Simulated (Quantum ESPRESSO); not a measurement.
A Quantum ESPRESSO 7.5 run (PBE) on a crystal of composition MoS2 lists these optical modes at the zone centre:

```csv
symmetry,cm⁻¹,components,active in
E'',281,2,Raman
E',381,2,IR and Raman
A'1,399,1,Raman
A''2,466,1,IR
```

Question: How many atoms does the primitive cell hold, does the slab have a centre of inversion, and what is its point group?

Answer: 6 optical and 3 acoustic modes make 3 atoms. No label carries g or u, so there is no centre of inversion. The point group is -6m2 (space group P-6m2, No. 187).

The cell:

```
Mo S
1.0
     3.13000    0.00000    0.00000
    -1.56500    2.71066    0.00000
     0.00000    0.00000   20.00000
Mo S
1 2
Direct
  0.33333 0.66667 0.50000
  0.66667 0.33333 0.57902
  0.66667 0.33333 0.42098
```

Caveat: on a mesh that holds Γ this program's dielectric tensor can be off by some percent beyond the error of the mesh.

Cost: the PBE phonon run behind this needed 21 min on one thread of AMD EPYC 7R43 (Zen 3). The host was shared with other jobs, which can slow a run.
